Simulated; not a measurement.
**Is this ZnO structure a true minimum?**

The structure comes from a generated guess, relaxed at this level; another structure or a mixture of phases may lie lower.

The calculation used DFT PBE, scalar-relativistic, plane waves, PAW. Cutoff 420 eV; k points 8×8×8 on the computed 8-atom cell (Γ-centred); Gaussian smearing, width 0.02 eV; no spin polarisation.

The cell below (8 atoms, space group I4cm (No. 108)) is relaxed within its symmetry.

```yaml
crystal:
  lattice:
    - [-3.23128, 3.23128, 2.64307]
    - [3.23128, -3.23128, 2.64307]
    - [3.23128, 3.23128, -2.64307]
  atoms:
    - { symbol: Zn, position: [0.41044, 0.91044, 0.19840] }
    - { symbol: Zn, position: [0.71205, 0.21205, 0.80160] }
    - { symbol: Zn, position: [0.91044, 0.71205, 0.50000] }
    - { symbol: Zn, position: [0.21205, 0.41044, 0.50000] }
    - { symbol: O, position: [0.28869, 0.08958, 0.50000] }
    - { symbol: O, position: [0.58958, 0.78869, 0.50000] }
    - { symbol: O, position: [0.78869, 0.28869, 0.19911] }
    - { symbol: O, position: [0.08958, 0.58958, 0.80089] }
```

For the test it was strained at random (σ = 1.5 % a component), the atoms were moved at random (σ = 0.15 Å), and all was relaxed again on a coarse 4×4×4 mesh (in the run’s order of axes) with 0.10 eV smearing, with no symmetry imposed.

Question: What happens?

Answer: It returns, within 1 meV/atom of the unmoved cell on that mesh and with the same symmetry when read at 0.1 Å (Iba2 at 0.01 Å, so small strains and shifts remain). No instability shows in this cell; modes of other wave vectors, which need another repeat, aren't tested.

Wall times with 8 atoms in the input, where recorded: PBE single point, 1.8 s; PBE cell relaxation (2 runs), 17 to 29 s each. They ran on 4 threads of Arm Neoverse V2. Launch command: `dft run input.yaml --threads 4 --pin off --max-ram 8192MiB --backend cpu --events-out ev --progress --plain --runs-dir out`. This isn't a like-for-like benchmark. The hosts were shared, and the program was a development build.
